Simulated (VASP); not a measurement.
# MgO: energy and pressure at two fixed cells

MgO, R3m (no. 160), 2 atoms in the cell. RVV10; PAW potentials Mg, O (PBE set).

The cell is changed on purpose: last atom moved by 0.05 Å along a1+a2+a3.

Second cell: the original cell, with no atom moved and no strain, at 1.03 times its volume.

## Input

INCAR:
```
ADDGRID  = True         
ALGO     = Normal         # electronic algorithm
BPARAM   = 6.3          
CPARAM   = 0.0093       
EDIFF    = 1E-8           # SCF threshold, eV
ENCUT    = 800            # plane-wave cutoff, eV
GGA      = ML             # functional
GGA_COMPAT= False        
ISIF     = 2              # what is computed and relaxed
ISMEAR   = 0              # smearing method
IVDW_NL  = 2            
KPAR     = 4            
LASPH    = True           # aspherical terms in the spheres
LCHARG   = False          # write CHGCAR
LREAL    = False          # projectors in reciprocal space
LUSE_VDW = True         
LWAVE    = False          # write WAVECAR
NBANDS   = 11             # bands
NELM     = 150            # most SCF steps
PREC     = Accurate       # precision mode
SIGMA    = 0.02           # smearing width, eV
```

KPOINTS:
```
Automatic mesh
0
Gamma
  12 12 12
  0 0 0
```

POSCAR.step1:
```
MgO
1.0
    0.0000000000      2.1177651331      2.1177651331
    2.1177651331      0.0000000000      2.1177651331
    2.1177651331      2.1177651331      0.0000000000
Mg O
1 1
Direct
    0.0000000000      0.0000000000      0.0000000000
    0.5000000000      0.5000000000      0.5000000000
```

POSCAR.step2:
```
MgO
1.0
    0.0000000000      2.0970013927      2.0970013927
    2.0970013927      0.0000000000      2.0970013927
    2.0970013927      2.0970013927      0.0000000000
Mg O
1 1
Direct
    0.0000000000      0.0000000000      0.0000000000
    0.5068830500      0.5068830500      0.5068830500
```

Commands (each step's output is kept before the next begins):
```
cat potpaw_PBE.64/Mg/POTCAR potpaw_PBE.64/O/POTCAR > POTCAR
cp POSCAR.step1 POSCAR
mpirun -np 4 vasp_std > vasp.out
rm WAVECAR CHG
cp POSCAR.step2 POSCAR
mpirun -np 4 vasp_std > vasp.out
```

## Result

- Energy of the cell in POSCAR.step1 less that of the cell in POSCAR.step2 (eV/atom): -0.0104
- Pressure on the cell in POSCAR.step2 (GPa): 6.5
- Gap of the cell in POSCAR.step2 on the mesh (eV): 4.85

POSCAR.step1 is the original cell, with no atom moved and no strain, at 1.03 times its volume, so the energy difference holds the displacement or strain as well as the volume; POSCAR.step2 is the given cell with its last atom moved by 0.05 A along a1+a2+a3, and the other values belong to it.

Limits: One atom is displaced by 0.05 Å on purpose; pressure, forces and gap belong to that cell (POSCAR.step2), and the energy difference is that of POSCAR.step1 less this one, displacement or strain included; the gap is that of the mesh's own k points, so odd and even meshes can disagree.

VASP 6.6.1 took 159 s on 4 cores (Intel Xeon Platinum 8488C (Sapphire Rapids)), a shared host.
